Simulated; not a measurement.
**SiSnClCl (chair-type functionalised monolayer): the band gap by level of theory**

All numbers come from an electronic-structure code. These are computed values for a non-magnetic cell that may be hypothetical; none is a measurement.

Structure: a free-standing chair-type functionalised monolayer of SiSnClCl, at its r2SCAN minimum. The sheet's in-plane cell has a = 4.346 Å, b = 4.346 Å (γ = 120.0°), and its outermost atoms lie 5.16 Å apart along the normal. Si has 1 Cl at 2.08 Å and 3 Sn at 2.62 Å; Sn has 1 Cl at 2.34 Å and 3 Si at 2.62 Å; Cl has 1 Si at 2.08 Å; Cl has 1 Sn at 2.34 Å.

Relaxed lattice by functional, symmetry kept:

| functional | k mesh | a (Å) | thickness (Å) |
| --- | --- | --- | --- |
| PBE | 6×6×1 | 4.409 | 5.19 |
| r2SCAN | 6×6×1 | 4.346 | 5.16 |
| PBEsol | 6×6×1 | 4.344 | 5.15 |
| LDA | 6×6×1 | 4.285 | 5.12 |
| HSE06 | 6×6×1 | 4.349 | 5.15 |

Gaps on the r2SCAN cell, each the least over its mesh and the special points:
```csv
level,k mesh,gap (eV),kind,edges,least direct gap (eV),rough cost
LDA,12×12×1,0.56,direct,Γ,0.56,30 core-seconds
PBE,12×12×1,0.71,direct,Γ,0.71,40 core-seconds
PBE+SOC,12×12×1,0.63,direct,Γ,0.63,3 core-minutes
r2SCAN,12×12×1,0.96,direct,Γ,0.96,70 core-seconds
HSE06,6×6×1,1.40,direct,Γ,1.40,11 core-minutes
HSE06+SOC,6×6×1,1.30,direct,Γ,1.30,50 core-minutes
PBE0,6×6×1,2.03,direct,Γ,2.03,11 core-minutes
LC-ωPBE,6×6×1 alone,5.80,direct,Γ,5.80,24 core-minutes
Hartree-Fock,6×6×1,6.78,direct,Γ,6.78,24 core-minutes
```
PBE, PBE+SOC, HSE06+SOC: smearing of 0.02 eV; the others have fixed occupations.
Wave cutoffs: 420 eV, 500 eV (r2SCAN).
A mesh marked alone had no extra points solved.
Costs come from shared machines and give only the order; PBE's includes the band path. The runs had 4 threads of Arm Neoverse V2, with other jobs on the host.

With HSE06 the gap is 1.40 eV and direct, at Γ. Spin-orbit coupling changes the PBE gap by -0.09 eV, to 0.63 eV. Spin-orbit coupling changes the HSE06 gap by -0.10 eV, to 1.30 eV.

r2SCAN covers 36 % of the step from PBE to HSE06, while HSE06 needs about 9 times r2SCAN's rough cost (on a coarser mesh). For gaps to 0.1 eV, spin-orbit coupling (up to 0.10 eV here) has to be included. Among these functionals the gap stays direct.

Only the levels marked +SOC include spin-orbit coupling.

The meshes of the hybrids are coarse, so their gaps aren't converged to the digits shown.

For some runs the program warns that the potential is rough where the density is thin, which bears on empty states near the vacuum.
